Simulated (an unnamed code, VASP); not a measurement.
## As in VASP and in the unnamed code

File INCAR:

```
SYSTEM = As
ALGO = Normal ; EDIFF = 1E-7
EDIFFG = -0.04 ; ENCUT = 600
GGA = PE ; IBRION = 2
ISIF = 3 ; ISMEAR = 0
LASPH = .TRUE. ; LCHARG = .FALSE.
LREAL = .FALSE. ; LWAVE = .FALSE.
NELM = 100 ; NSW = 90
PREC = Accurate ; SIGMA = 0.1
```

KPOINTS

```
k-points
0
G
  6 6 2
  0 0 0
```

The input POSCAR:

```
As
1.0
    3.6365760900      0.0000000000      0.0000000000
   -1.8182880500      3.1493672800      0.0000000000
    0.0000000000      0.0000000000      9.2564430200
As
6
Direct
    0.0000000000      0.0000000000      0.5000000000
    0.0000000000      0.0000000000      0.0000000000
    0.6666666700      0.3333333300      0.3797952800
    0.3333333300      0.6666666700      0.6202047200
    0.3333333300      0.6666666700      0.8797952800
    0.6666666700      0.3333333300      0.1202047200
```

Input for the unnamed code:

```yaml
crystal:
  lattice:
    - [3.63657609, 0.0, 0.0]
    - [-1.81828805, 3.14936728, 0.0]
    - [0.0, 0.0, 9.25644302]
  atoms:
    - { symbol: As, position: [0.0, 0.0, 0.5] }
    - { symbol: As, position: [0.0, 0.0, 0.0] }
    - { symbol: As, position: [0.66666667, 0.33333333, 0.37979528] }
    - { symbol: As, position: [0.33333333, 0.66666667, 0.62020472] }
    - { symbol: As, position: [0.33333333, 0.66666667, 0.87979528] }
    - { symbol: As, position: [0.66666667, 0.33333333, 0.12020472] }
basis:
  ecutwfc: 420
kpoints:
  mp_grid: { grid: [6, 6, 2] }
hamiltonian:
  xc: pbe
scf:
  occupations: { method: gaussian, width: 0.1 }
  lower_state_search: "off"
output:
  forces: true
  stress: true
  eigenvalues: true
relax:
  adjacent_minimum: "off"
  f_tol: 0.04
  max_steps: 70
  cell: { stress_tol: 0.4 }
```

Alike in both runs: task relaxation of cell and atoms; functional PBE; k mesh 6 × 6 × 2; occupations gaussian, width 0.1 eV; no spin polarisation.

|  | VASP | unnamed code |
| --- | --- | --- |
| version | VASP 6.6.1 | unnamed code |
| potentials or method | VASP PAW PBE potentials, release 64 (As) | scalar-relativistic, plane waves, PAW |
| plane-wave cutoff (eV) | 600 | 420 |
| valence electrons in the cell | 30 | 90 |

|  | VASP | unnamed code | unnamed code less VASP |
| --- | --- | --- | --- |
| gap on the k mesh at the Fermi level, each at its own relaxed structure (eV) | none | none | - |
| relaxed volume (Å³/atom) | 24.66 | 24.67 | +0.010 |
| relaxed cell length with the largest relative difference (Å) | 10.105 | 10.007 | -0.0984 |
| energy change over the relaxation (meV/atom) | -768 | -750 | +18.6 |

A gap of «none» marks a metal or a gap that the smearing closes. The two sets of potentials don't hold the same shells in valence.

Caveats: the volume moved by over 15 % (VASP).

Time and hardware:

|  | VASP | unnamed code |
| --- | --- | --- |
| wall time | not given | 53 s |
| run on | 1 core | 1 thread |
| processor | Intel Xeon Platinum 8488C (Sapphire Rapids) | Intel Xeon Platinum 8488C (Sapphire Rapids) |
| launch command | `mpirun -np 1 vasp_std > vasp.out` | `dft run input.yaml --threads 1 --pin off --max-ram 2048MiB --backend cpu --events-out ev --progress --plain --runs-dir out` |

Each time is that of a single run on a host shared with other jobs, which can slow it. The unnamed code's time covers its whole relaxation, of 14 steps. The unnamed code was a development build.
